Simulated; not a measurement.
**Slab of fcc Ag (100), 5 layers**

The slab is cut from the fcc crystal, the stable phase, as relaxed on PAW files (17.29 Å³/atom), with 16 Å of vacuum and a dipole correction:

```yaml
crystal:
  lattice:
    - [2.90255, 0.00000, 0.00000]
    - [0.00000, 2.90255, 0.00000]
    - [0.00000, 0.00000, 24.20970]
  atoms:
    - { symbol: Ag, position: [0.00000, 0.00000, 0.33045] }
    - { symbol: Ag, position: [0.50000, 0.50000, 0.41522] }
    - { symbol: Ag, position: [0.00000, 0.00000, 0.50000] }
    - { symbol: Ag, position: [0.50000, 0.50000, 0.58478] }
    - { symbol: Ag, position: [0.00000, 0.00000, 0.66955] }
```

Computed with an electronic-structure code; functional r²SCAN, scalar-relativistic. Settings: a Γ-centred 11×11×1 k mesh, Fermi–Dirac smearing of 0.1 eV, no spin polarisation. Methods: LAPW: all electrons, basis error target 1 meV/atom; PAW: frozen-core files, cutoff 500 eV.

The bulk energy comes from a cell in the slab's orientation on a 11×11×8 mesh. The surface energy is (E(slab) − N·E(bulk))/2A at zero smearing, the mean of both faces; thin slabs carry quantum-size effects.

The PAW files were made under PBE.

As cut, the LAPW slab lies 1.059 eV above 5 atoms of bulk. What surface energy is that?

Over two faces of 8.42 Å² it is 62.9 meV/Å², and times 16.02 J/m² per eV/Å² that gives γ = 1.007 J/m².

```json
{"method": "LAPW", "γ as cut (J/m²)": "1.007", "γ relaxed (J/m²)": "1.002", "Φ as cut (eV)": "4.20", "Φ relaxed (eV)": "4.18"}
{"method": "PAW", "γ as cut (J/m²)": "1.007", "γ relaxed (J/m²)": "1.001", "Φ as cut (eV)": "4.20", "Φ relaxed (eV)": "4.18"}
```

How do the spacings between the planes relax?

From the bottom face up: d12 -2.2 % of 2.052 Å, d23 +0.4 % of 2.052 Å, d34 +0.4 % of 2.052 Å, d45 -2.2 % of 2.052 Å.

What changes if the vacuum is set to 11 Å?

LAPW then gives: no gap, work function 4.18 eV; PAW: no gap, work function 4.18 eV. The program warns that the vacuum is too thin.

A field of 0.1 V/Å is applied along the normal, atoms held. What follows?

LAPW finds an induced dipole of 0.0526 e·Å a cell (PAW 0.0527), that is 11.29 Å for 4πα over the area, against 8.14 Å between the outer atoms.

A 3d core hole is made on one atom of each kind in every 1×1 cell (PAW hole dataset, neutral cell, valence without spin). What does it cost by layer?

layer 1 371.06 eV, layer 2 371.21 eV, layer 3 371.20 eV. Shifts between layers mean more than the absolute values, and a whole layer of holes screens otherwise than one hole.

In the relaxed 1×1 cell, replace the outer, then the middle Ag by Cd, which changes a whole layer. What shift does this Z+1 picture give?

E(outer) − E(middle) = -0.12 eV by LAPW and -0.12 eV by PAW; a positive value puts the surface line at higher binding energy.

Timing: 15 timed runs behind this (inputs of 2 to 5 atoms) needed 6.5 s to 2.8 min of wall time each (median 71 s), on 2 threads of Arm Neoverse V2. Launch command: `dft run input.yaml --threads 2 --pin off --max-ram 4096MiB --backend cpu --events-out ev --progress --plain --runs-dir out`. The hosts were shared, so the times are rough. The program was a development build.
